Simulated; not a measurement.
## Polymorphs of Sn₂Ge₃

Method: DFT PBE, scalar-relativistic, plane waves, PAW. All cells share a 420 eV cutoff and Γ-centred k meshes spaced at most about 0.3 Å⁻¹ (about 0.25 or finer for metals, 2π included). No spin polarisation.

The zero of energy is the elements' standard structures at the same level; no fitted shifts are applied. The references include grey tin.

These are static total energies at zero pressure. The comparison covers the computed candidates alone. The k mesh leaves some 4 meV/atom of noise in the energy of each metallic cell.

Invented guesses were relaxed alike, and ends that match in structure were merged. ΔE counts from the first row. Coordination counts Ge atoms around Sn (those within 1.25 times the shortest such distance or 1.15 times the sum of covalent radii; a plus sign parts nearer from farther groups; the shortest distance is added where it is long for a bond). The ends were matched against large subsets of the Crystallography Open Database and the Materials Project, so a missing match doesn't prove that a structure is unreported.

```
 #                         reached from         type and space group  atoms  Å³/atom       coordination  ΔE (meV/atom)  gap on mesh (eV)  in databases
 1                   In2Te3 type (R-3m)  tetradymite, R-3m (No. 166)      5     23.7               Sn 6              0              0.00      no match
 2    close-packed layers stacked ABCBC               P3m1 (No. 156)      5     24.2               Sn 6             17              0.00      no match
 3                   Dy2O3 type (P-3m1)              P-3m1 (No. 164)      5     24.4             Sn 3+4             20              0.00      no match
 4  a cell proposed by chemical analogy           I4_1/amd (No. 141)     10     22.9               Sn 6             22              0.00      no match
 5  a cell proposed by chemical analogy              P-3m1 (No. 164)      5     23.6               Sn 3             34              0.00      no match
 6                B3Os2 type (P6_3/mmc)           P6_3/mmc (No. 194)     10     24.7               Sn 7             46              0.00      no match
 7       Sn and Ge ordered on bcc sites                C2/m (No. 12)      5     22.8  Sn 7+2 from 3.1 Å             55              0.00      no match
 8        Ge/Sn ordered on a cell of Hg                C2/m (No. 12)      5     23.0  Sn 7+3 from 3.1 Å             62              0.00      no match
 9       Sn and Ge ordered on fcc sites                Fmmm (No. 69)      5     22.9    Sn 4 from 3.2 Å             70              0.00      no match
10       Sn and Ge ordered on fcc sites             I4/mmm (No. 139)      5     22.7  Sn 8+1 from 3.1 Å             72              0.00      no match
11                          random cell                P4mm (No. 99)      5     25.7             Sn 1+2             87              0.00      no match
12       Sn and Ge ordered on fcc sites               R-3m (No. 166)      5     23.2    Sn 3 from 3.2 Å             94              0.00      no match
13                          random cell             P6/mmm (No. 191)      5     28.5    Sn 6 from 3.2 Å            149              0.00      no match
14                          random cell             P4/mmm (No. 123)      5     25.0    Sn 4 from 3.1 Å            238              0.00      no match
15                          random cell             P6/mmm (No. 191)     10     34.9    Sn 6 from 3.1 Å            247              0.00      no match
16                          random cell             P6/mmm (No. 191)      5     34.6               Sn 1            541              0.00      no match
```

The lowest: Space group R-3m (No. 166), trigonal, a = 4.053 Å, c = 25.020 Å. Sn has 3 Ge at 2.86 Å and 3 Ge at 3.05 Å; Ge on a site of symmetry 3m is surrounded by 3 Ge at 2.61 Å and 3 Sn at 3.05 Å; Ge on a site of symmetry -3m has 6 Sn at 2.86 Å. Its energy over the elements is +0.16 eV/atom. It can't be a ground state, since the elements alone are lower. An observed structure of this formula, if there is one, may be missing.

Space group R-3m:H (No. 166). a = 4.053 Å, b = 4.053 Å, c = 25.020 Å, α = 90.00°, β = 90.00°, γ = 120.00°
```json
{"atom": "Sn", "site": "6c", "symmetry": "3m", "x": "0.6667", "y": "0.3333", "z": "0.9342"}
{"atom": "Ge", "site": "6c", "symmetry": "3m", "x": "0.3333", "y": "0.6667", "z": "0.8564"}
{"atom": "Ge", "site": "3a", "symmetry": "-3m", "x": "0.0000", "y": "0.0000", "z": "0.0000"}
```

The second: Space group P3m1 (No. 156), trigonal, a = 4.030 Å, c = 8.600 Å. Sn on its first site has 6 Ge at 2.91–3.05 Å and 1 Sn at 3.42 Å; Sn on its second site has 3 Ge at 2.87 Å, 3 Ge at 3.11 Å and 1 Sn at 3.42 Å; around Ge on its first site lie 3 Ge at 2.59 Å and 3 Sn at 3.05 Å; Ge on its second site has 6 Sn at 2.87–2.91 Å; 1 more site not described. Counting Ge atoms around Sn, the first and the second both have Sn 6. Cells relaxed within their symmetry can be saddle points.

```
CELL_PARAMETERS angstrom
4.02963 0.00000 0.00000
-2.01481 3.48976 0.00000
0.00000 0.00000 8.60008
ATOMIC_POSITIONS crystal
Sn 0.33333 0.66667 0.20789
Sn 0.33333 0.66667 0.60539
Ge 0.00000 0.00000 0.97804
Ge 0.66667 0.33333 0.41021
Ge 0.66667 0.33333 0.84570
```

Some types were kept out of the candidates beforehand, so the set may lack a known form.

Tin and germanium gain little by forming an ordered compound here: even the lowest cell lies 0.16 eV/atom above the elements. Both belong to group 14 and differ little in electronegativity, so heteropolar bonding offers scant compensation for the size mismatch and for giving up the tetrahedral sp³ networks of the elements. This agrees with the known near-immiscibility of the two.

In the lowest cell the van der Waals gap of true tetradymites is replaced by Ge–Ge contacts of 2.61 Å. These are stretched relative to elemental germanium, and the Sn–Ge contacts are long too, which suggests delocalised, electron-deficient bonding rather than two-centre bonds and fits the absence of a gap. The second cell keeps much of this local pattern at a small cost, while the order of rows 2 to 4 is unresolved.

The low-lying cells are too dense for diamond-like networks. A tetrahedral Ge–Sn arrangement of this composition would probably lie lower, so the ranking describes competition among dense metallic packings, not the preferred structure of the alloy.
